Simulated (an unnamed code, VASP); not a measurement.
# One calculation of Cr, two programs

```
Cr
1.0
     2.50690    0.00000    0.00000
    -1.25345    2.17104    0.00000
     0.00000    0.00000    4.47822
Cr
2
Direct
  0.33333 0.66667 0.25000
  0.66667 0.33333 0.75000
```

Alike in both runs: task single point; functional RPBE; k mesh 16 × 16 × 8; occupations fermi-dirac, width 0.1 eV; no spin polarisation.

|  | VASP | unnamed code |
| --- | --- | --- |
| version | VASP 6.6.1 | unnamed code |
| potentials or method | VASP PAW PBE potentials, release 64 (Cr_pv) | plane waves (420 eV) with PAW, scalar-relativistic |
| plane-wave cutoff (eV) | 520 | 420 |
| valence electrons in the cell | 24 | 28 |

VASP gave:

```
pressure (GPa)                                  : -0.3
largest component of the traceless stress (GPa) : 0.08
```

Estimate the unnamed code's values.

pressure (GPa): 0.1; largest component of the traceless stress (GPa): 0.02.

The two sets of potentials don't hold the same shells in valence.

Caveats: the PAW data sets were made with another functional, which shifts forces and pressure a little (VASP); the run has no spin polarisation. Spin polarisation is off, so any magnetic state and its effect on volume and gap are missing.

Cost of the runs:

- unnamed code: 1.7 s of wall time on 2 threads of an Arm Neoverse V2.

Each run was timed once on a shared host, so it is rough. A time includes anything else that the run computed. The unnamed code was a development build. These times show the scale of the cost.
